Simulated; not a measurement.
Computed with DFT PBE, scalar-relativistic, plane waves, PAW. All cells share a 420 eV cutoff and Γ-centred k meshes spaced about 0.3 Å⁻¹ or finer (0.25 for metals, 2π included). No spin polarisation. Cell and atoms relax within the symmetry of the start, first on a coarse mesh.

One candidate of a structure search for In2GaAs3 was a cell proposed by chemical analogy (P6_3mc), with a guessed size:

```cif
data_structure
_symmetry_space_group_name_H-M 'P6_3mc'
_symmetry_Int_Tables_number 186
_cell_length_a 4.1900
_cell_length_b 4.1900
_cell_length_c 20.5200
_cell_angle_alpha 90.000
_cell_angle_beta 90.000
_cell_angle_gamma 120.000
_cell_volume 311.99
loop_
_atom_site_label
_atom_site_type_symbol
_atom_site_symmetry_multiplicity
_atom_site_Wyckoff_symbol
_atom_site_fract_x
_atom_site_fract_y
_atom_site_fract_z
_atom_site_occupancy
In1 In 2 b 0.66667 0.33333 0.16670 1
In2 In 2 b 0.33333 0.66667 0.33330 1
Ga1 Ga 2 b 0.66667 0.33333 0.50000 1
As1 As 2 b 0.66667 0.33333 0.62500 1
As2 As 2 b 0.66667 0.33333 0.29170 1
As3 As 2 b 0.33333 0.66667 0.45830 1
```

Question: What does it relax into?

Answer: It goes from P6_3mc at 26.0 Å³/atom to P6_3mc at 27.6 Å³/atom. Conventional cell: a = 4.261 Å, c = 21.094 Å. In on its first site is surrounded by 4 As at 2.64–2.67 Å; In on its second site is surrounded by 4 As at 2.64–2.69 Å; around Ga lie 4 As at 2.50–2.58 Å; around As on its first site lie 1 Ga at 2.50 Å and 3 In at 2.64 Å; 2 more sites not described.

```cif
data_structure
_symmetry_space_group_name_H-M 'P6_3mc'
_symmetry_Int_Tables_number 186
_cell_length_a 4.2611
_cell_length_b 4.2611
_cell_length_c 21.0936
_cell_angle_alpha 90.000
_cell_angle_beta 90.000
_cell_angle_gamma 120.000
_cell_volume 331.68
loop_
_atom_site_label
_atom_site_type_symbol
_atom_site_symmetry_multiplicity
_atom_site_Wyckoff_symbol
_atom_site_fract_x
_atom_site_fract_y
_atom_site_fract_z
_atom_site_occupancy
In1 In 2 b 0.66667 0.33333 0.16428 1
In2 In 2 b 0.33333 0.66667 0.33654 1
Ga1 Ga 2 b 0.66667 0.33333 0.50035 1
As1 As 2 b 0.66667 0.33333 0.61888 1
As2 As 2 b 0.66667 0.33333 0.29097 1
As3 As 2 b 0.33333 0.66667 0.46397 1
```

Question: Compare it with the best structure found for In2GaAs3 at this level.

Answer: It lies 24 meV/atom above the lowest cell, which is no proven ground state. Space group Imm2 (No. 44), orthorhombic, a = 4.263 Å, b = 12.801 Å, c = 6.052 Å. In is surrounded by 4 As at 2.66–2.68 Å; around Ga lie 4 As at 2.49–2.54 Å; around As on a site of symmetry m lie 1 Ga at 2.49 Å and 3 In at 2.66–2.68 Å; As on a site of symmetry mm2 is surrounded by 2 Ga at 2.54 Å and 2 In at 2.68 Å. Counting As atoms around Ga and In (those within 1.25 times the shortest such distance or 1.15 times the sum of covalent radii), the guess's end and the lowest cell both have In 4, Ga 4. The lowest cell has 27.5 Å³/atom and no gap on its mesh; the guess's end has none either.

The zero gap of P6_3mc, Imm2 may come from the functional, which often closes small gaps. The guess's end is held by its symmetry and can be a saddle point. Some candidate types were left out of the draw beforehand, so a known form may be missing.

Run times: 3 of the runs behind this (PBE cell relaxation; inputs of 6 to 12 atoms) took 1.7 to 9.8 min of wall time each, on one thread of Intel Xeon at 2.7 GHz. Launch command: `dft run input.yaml --threads 1 --pin off --max-ram 2560MiB --backend cpu --events-out ev --progress --plain --runs-dir out`. The hosts were shared with other jobs. The program was a development build.
